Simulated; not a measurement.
Cell size: Ge started on a Sr site in cubic perovskite SrTiO3, HSE06

Calculated with an electronic-structure code (density functional theory, PAW, plane waves); no spin–orbit coupling unless a column names it. The same defect in supercells of different size, relaxed with PBEsol, HSE06 on those atoms. Formation energies against the elements, Fermi level at the valence top; assumed dielectric constant 300.

| charge | atoms | k point | without corrections (eV) | monopole (eV) | alignment (eV) | corrected (eV) | moment (μB) | wall time, shared host |
| --- | --- | --- | --- | --- | --- | --- | --- | --- |
| +2 | 40 | (¼, ¼, ¼) | 1.74 | 0.03 | -0.36 | 1.41 | 0 (no spin) | 77 s on 7 threads of Neoverse-V2 |
| +2 | 135 | (¼, ¼, ¼) | 1.67 | 0.02 | -0.41 | 1.28 | 0 (no spin) | 73 s on NVIDIA GB200 |

Question: How far do the cells differ, before and after the corrections?

Answer: q = +2: 0.07 eV before, 0.13 eV after. What remains can come from the overlap of the defect's states with their images, strain, the one k point and ends in slightly different structures.
